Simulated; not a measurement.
**Settings compared: FeN**

Input:

```yaml
crystal:
  lattice:
    - [0.0, 2.11200204, 2.11200204]
    - [2.11200204, 0.0, 2.11200204]
    - [2.11200204, 2.11200204, 0.0]
  atoms:
    - { symbol: Fe, position: [0.0, 0.0, 0.0], spin: 3.3 }
    - { symbol: "N", position: [0.5, 0.5, 0.5] }
kpoints:
  mp_grid: { grid: [7, 7, 7], shift: [0, 0, 0] }
magnetization:
  spin_polarized: true
scf:
  occupations: { method: fermi_dirac, width: 0.0717 }
hamiltonian:
  pseudopotentials: { kind: paw }
  xc: r2scan
basis:
  ecutwfc: 500
output:
  forces: true
  stress: true
  eigenvalues: true
relax:
  max_steps: 40
  cell: {}
```

The command:

```bash
dft run input.yaml --threads 1 --pin off --max-ram 2560MiB --backend cpu --events-out ev --progress --plain --runs-dir out
```

Origin of the cell: a known structure type with other elements, at an estimated volume, so it need not be a known compound.

Output of this run (shortened):

```
SCF iter   1: F=—  HF=-4870.097730 eV  Δρ=6.63e-2  dr2=5.22e-1  dr2_τ=3.79e-2  dr2_m=5.59e-1  M=3.581 μB ∫|m|=3.585 μB
SCF iter   2: F=—  HF=-4870.065564 eV  Δρ=2.14e-2  dr2=2.19e-1  dr2_τ=4.39e-3  dr2_m=4.23e-3  M=3.589 μB ∫|m|=3.612 μB  κ⁻¹=1.0e0(r=1)
SCF iter   3: F=—  HF=-4870.253264 eV  Δρ=1.58e-2  dr2=5.89e-2  dr2_τ=2.39e-3  dr2_m=7.64e-3  M=3.673 μB ∫|m|=3.701 μB  defer=12
SCF iter   4: F=—  HF=-4870.326594 eV  Δρ=9.12e-3  dr2=2.60e-2  dr2_τ=1.03e-3  dr2_m=2.93e-4  M=3.690 μB ∫|m|=3.719 μB  defer=12  κ⁻¹=1.0e0(r=1)
SCF iter   5: F=—  HF=-4870.402579 eV  Δρ=1.15e-2  dr2=2.92e-2  dr2_τ=7.83e-4  dr2_m=6.89e-3  M=3.637 μB ∫|m|=3.670 μB  defer=12
[… 7 lines left out …]
SCF iter  13: F=—  HF=-4870.457432 eV  Δρ=5.39e-5  dr2=2.65e-7  dr2_τ=1.19e-8  dr2_m=1.28e-7  M=3.721 μB ∫|m|=3.749 μB  defer=15  κ⁻¹=3.4e-7(r=8)
SCF iter  14: F=—  HF=-4870.457433 eV  Δρ=2.36e-5  dr2=4.98e-8  dr2_τ=4.01e-9  dr2_m=1.30e-8  M=3.723 μB ∫|m|=3.750 μB  defer=15  κ⁻¹=3.0e-5(r=8)
SCF iter  15: F=—  HF=-4870.457434 eV  Δρ=1.28e-5  dr2=1.74e-8  dr2_τ=6.56e-10  dr2_m=1.67e-8  M=3.721 μB ∫|m|=3.749 μB  defer=15  κ⁻¹=2.9e-6(r=8)
SCF iter  16: F=—  HF=-4870.457434 eV  Δρ=5.02e-6  dr2=1.18e-9  dr2_τ=1.89e-10  dr2_m=3.86e-9  M=3.722 μB ∫|m|=3.749 μB  defer=15  κ⁻¹=1.6e-6(r=8)
SCF iter  17: F=-4870.457434 eV  HF=-4870.457434 eV  Δρ=8.17e-6  dr2=9.73e-9  dr2_τ=6.88e-10  dr2_m=9.20e-9  M=3.722 μB ∫|m|=3.749 μB
relax step   1: F+E_penalty+E_count = -4870.457434 eV  Δ(F+E_penalty+E_count) = +0.000e0 eV  max|allowed force component| = 0.0 eV/Å  Δτ_max = 0.0000 Å  P = -10.547 GPa  Ω = 18.841 Å³  (17 SC […]
relax step   2: F+E_penalty+E_count = -4870.489159 eV  Δ(F+E_penalty+E_count) = -3.173e-2 eV  max|allowed force component| = 0.0 eV/Å  Δτ_max = 0.0000 Å  P = -7.524 GPa  Ω = 18.308 Å³  energy […]
relax step   3: F+E_penalty+E_count = -4870.492054 eV  Δ(F+E_penalty+E_count) = -2.895e-3 eV  max|allowed force component| = 0.0 eV/Å  Δτ_max = 0.0000 Å  P = +8.658 GPa  Ω = 17.103 Å³  energy […]
relax step   4: F+E_penalty+E_count = -4870.506045 eV  Δ(F+E_penalty+E_count) = -1.399e-2 eV  max|allowed force component| = 0.0 eV/Å  Δτ_max = 0.0000 Å  P = +1.002 GPa  Ω = 17.599 Å³  energy […]
relax step   5: F+E_penalty+E_count = -4870.506166 eV  Δ(F+E_penalty+E_count) = -1.202e-4 eV  max|allowed force component| = 0.0 eV/Å  Δτ_max = 0.0000 Å  P = +0.043 GPa  Ω = 17.666 Å³  energy […]
relax step   6: F+E_penalty+E_count = -4870.504698 eV  Δ(F+E_penalty+E_count) = +1.468e-3 eV  max|allowed force component| = 0.0 eV/Å  Δτ_max = 0.0000 Å  P = +0.005 GPa  Ω = 17.666 Å³  stress off target by 5.14e-3 GPa […]
SCF 6 converged in 12 iterations: F = -4870.504698 eV  dr2 = 7.89e-12
basis re-selected at this cell: Δ(F+E_penalty+E_count) = +1.468e-3 eV, ΔP = -0.037 GPa vs the last step (what re-selecting the basis moved, of the pressure what is left beyond the Pulay corre […]
SCF converged after 12 iterations
Stability not checked: this state was not tested for a lower state beside it, because the mixer in use, unlike msr1, does not test its closes by its own steps (another_mixer; see scf.mixing.algorithm and scf.lower_state_search)
Magnetization: 3.4148 μB (12.2074 up, 8.7926 down)
Absolute magnetization: 3.4496 μB (∫|ρ↑−ρ↓|, with the PAW one-centre terms)
Spin contamination: 0.0614 ħ² per cell (⟨S²⟩ above its minimum at these occupations)
Per-site moments (μB) at R_I (Å): [(3.055433, 0.852695), (0.170891, 0.852695)]
Free energy (F): -4870.504698 eV
Harris-Foulkes:  -4870.504698 eV  (|F-HF|=2.73e-12)
Internal energy: -4870.478375 eV  (E = F + TS)
E sigma→0 (E₀):  -4870.491537 eV
Entropy (-TS):   -0.026322 eV (-13.161 meV/atom)
Fermi energy:    16.864585 eV
--- Per-component energies (eV) ---
  E_band       = -250.337648
  E_kinetic    = 473.557351
  E_local      = -2355.638852  (includes V_loc(G=0)·N_el)
  E_nonlocal   = 271.304781
  E_hartree    = 966.332011
  E_xc         = -171.602472
  E_vxc        = -249.991356  (∫ρ·V_xc dr)
  E_paw        = -1506.822242  (= ΣΔE_a)
  E_vpaw       = -338.575283  (= ΣTr[D̂ρ^β])
  E_aug_tail   = 0.000256  (compensation charges beyond the density's cutoff)
  E_vtau       = 16.341314  (kinetic-family band-sum trace: ∫τ·v_τ [+ j·A + Jᵃ·Aᵃ] dr)
  E_ewald      = -2547.290169
  E_core_change = -0.319040  (= ΣΔE_core)
  E_smearing   = -0.026322  (= −TS)
  Σ components = -4870.504698   (vs F -4870.504698, Δ=0.00e0)
--- Forces (eV/Å), atoms counted from 1 ---
  atom   1  Fe    -0.000000     0.000000     0.000000
  atom   2  N      0.000000    -0.000000    -0.000000
  max |Σ_I F_I| component: 0.0 eV/Å
--- Stress (GPa, compression-positive) ---
        0.005141      -0.000000      -0.000000
       -0.000000       0.005141      -0.000000
       -0.000000      -0.000000       0.005141
  P = ⅓ Tr σ = 0.0051 GPa (0.051 kbar)
--- Relaxed structure (5 steps of the walk, 5 accepted, 1 SCFs on fresh bases) ---
  F+E_penalty+E_count = -4870.504698 eV   max|allowed force component| = 0.0 eV/Å   (the final SCF, on the basis selected at the relaxed cell)
  cell:  # Å, volume = 17.6660 Å³
    - [0.0, 2.067139, 2.067139]
    - [2.067139, 0.0, 2.067139]
    - [2.067139, 2.067139, 0.0]
  atoms:
    - { symbol: Fe, position: [0.0, 0.0, 0.0] }
    - { symbol: N, position: [0.5, 0.5, 0.5] }
```

The same input was run again with these changes:

1. `relax.f_tol` default → 0.005; `relax.max_displacement` default → 0.5
2. `hamiltonian.hubbard` default → { sites: [{ species: Fe, l: d, u_eff: 4.0 }], double_counting: amf }
3. `scf.lower_state_search` default → standard
4. `hamiltonian.pseudopotentials` { kind: paw } → { kind: paw, source: jth }

| run | end | SCF iterations | volume (Å³/atom) | max force component (eV/Å) | moment (μB) | ΔE(σ→0) (meV/atom) |
| --- | --- | --- | --- | --- | --- | --- |
| base | converged | 74 | 8.83 | 0.000 | 3.41 | 0 |
| 1 | converged | 82 | 8.83 | 0.000 | 3.42 | 0.00 |
| 2 | converged | 228 | 8.50 | 0.000 | 1.00 | – |
| 3 | converged | 88 | 8.83 | 0.000 | 3.41 | 0.00 |
| 4 | converged | 111 | 8.86 | 0.000 | 3.42 | – |

Energies are compared only where functional, datasets, charge and starting cell are the same.

Caveats of the base run: one start, so the magnetic state may not be the lowest; the k mesh is coarse if the cell is a metal; the relaxation held the start's symmetry, so the end may be a saddle point.

Run 2: the end state was compared with a single point and may differ.
Run 3: the end state was compared with a single point and may differ.
Run 4: the cutoff lies below the datasets' advice.

The base run took 24 s on 1 thread of Intel(R) Xeon(R) Platinum 8375C CPU @ 2.90GHz (Ice Lake) (shared host), peak memory 0.39 GiB, from the program's own first density.
